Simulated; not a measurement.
All numbers below come from an electronic-structure code, DFT PBE, scalar-relativistic, plane waves, PAW. Cutoff 420 eV, Γ-centred meshes of about 0.25 Å⁻¹ or finer for metals and 0.3 Å⁻¹ for insulators (2π included), Gaussian smearing. No spin polarisation.

These are static total energies at zero pressure.

Two forms of ZnCdS2 were relaxed alike.

A.

```
CELL_PARAMETERS angstrom
3.99257 0.00000 0.00000
0.00000 6.99236 0.00000
0.00000 0.00000 6.57430
ATOMIC_POSITIONS crystal
Zn 0.00000 0.83873 0.49851
Zn 0.00000 0.16127 0.99851
Cd 0.50000 0.32925 0.50188
Cd 0.50000 0.67075 0.00188
S 0.00000 0.14836 0.35789
S 0.50000 0.68097 0.39173
S 0.00000 0.85164 0.85789
S 0.50000 0.31903 0.89173
```

B.

```
CELL_PARAMETERS angstrom
-2.85277 2.85277 5.62261
2.85277 -2.85277 5.62261
2.85277 2.85277 -5.62261
ATOMIC_POSITIONS crystal
Zn 0.00000 0.00000 0.00000
Zn 0.75000 0.25000 0.50000
Cd 0.50000 0.50000 0.00000
Cd 0.25000 0.75000 0.50000
S 0.09562 0.12500 0.47062
S 0.65438 0.62500 0.52938
S 0.87500 0.34562 0.97062
S 0.37500 0.90438 0.02938
```

Question: Which form is favoured at zero pressure, and by what margin per atom?

Answer: B is lower, by 5 meV/atom. A has Zn and Cd ordered on wurtzite sites, space group Pmc2_1 (No. 26), 22.9 Å³/atom and a gap of 1.43 eV on its mesh; B has the chalcopyrite type, space group I-42d (No. 122), 22.9 Å³/atom and a gap of 1.42 eV. In A, Zn is surrounded by 4 S at 2.35–2.39 Å; around Cd lie 4 S at 2.55–2.56 Å; S on its first site is surrounded by 2 Zn at 2.35–2.36 Å and 2 Cd at 2.55 Å; 1 more site not described. In B, around Zn lie 4 S at 2.37 Å; around Cd lie 4 S at 2.56 Å; around S lie 2 Zn at 2.37 Å and 2 Cd at 2.56 Å. Both come from trial cells of a structure search.

Kohn–Sham gaps at this level usually fall short of measured ones. With atoms moved at random, A came back. B had no clear such test and can be a saddle point.

Cost: of two of the runs behind this (PBE cell relaxation; inputs of 8 atoms), the shorter took 5.8 min of wall time and the longer 6.7 min, on one thread of AMD EPYC 7571. Launch command: `dft run input.yaml --threads 1 --pin off --max-ram 2560MiB --backend cpu --events-out ev --progress --plain --runs-dir out`. The hosts were shared, so the times are rough. The program was a development build.
